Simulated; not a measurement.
Cu Kα1 powder pattern (kinematic, no thermal factors).
```tsv
2θ (°)	relative intensity
17.50	23
21.67	100
22.05	26
27.69	46
32.95	10
33.72	34
35.44	38
35.68	10
40.66	3
43.57	7
44.17	21
44.98	11
45.56	33
48.98	23
49.90	3
52.94	21
53.64	15
54.32	11
55.70	1
57.19	6
58.03	3
60.30	2
61.89	11
62.05	2
63.32	2
63.79	6
68.06	8
68.67	17
69.11	4
70.46	2
70.91	5
72.52	1
74.55	2
74.99	3
75.57	6
76.00	9
76.87	1
77.73	7
78.57	5
81.43	3
81.69	8
82.82	2
85.91	2
87.86	1
88.02	3
89.26	4
```

The pattern is computed from a structure relaxed with DFT PBE, scalar-relativistic, plane waves, PAW. Collinear spin, ending at 3.1 μB a primitive cell. Its elements are Cl, Ge, W.

Problem. Give the structure.

Solution. GeWCl$_{3}$.
Space group R32:H (No. 155). a = 6.437 Å, b = 6.437 Å, c = 12.084 Å, α = 90.00°, β = 90.00°, γ = 120.00°
```
atom  site  symmetry       x       y       z
  Ge    3b        32  0.3333  0.6667  0.1667
   W    3a        32  0.0000  0.0000  0.0000
  Cl    9d        .2  0.0000  0.6382  0.0000
```

A pattern alone doesn't exclude other cells with like lines; this is the one computed.

Another cell of GeWCl3 relaxed alike, in Pm-3m, lies 31 meV/atom lower, so this cell isn't the stable form at this level.

The structure comes from a generated guess; another structure or a mixture of phases may lie lower.

Cost: 3 of the runs behind this (inputs of 5 atoms) took 37 s to 3.8 min of wall time each, on one thread of Intel Xeon Platinum 8259CL (Skylake/Cascade Lake). Launch command: `dft run input.yaml --threads 1 --pin off --max-ram 2560MiB --backend cpu --events-out ev --progress --plain --runs-dir out`. The hosts were shared, so the times are rough. The program was a development build.
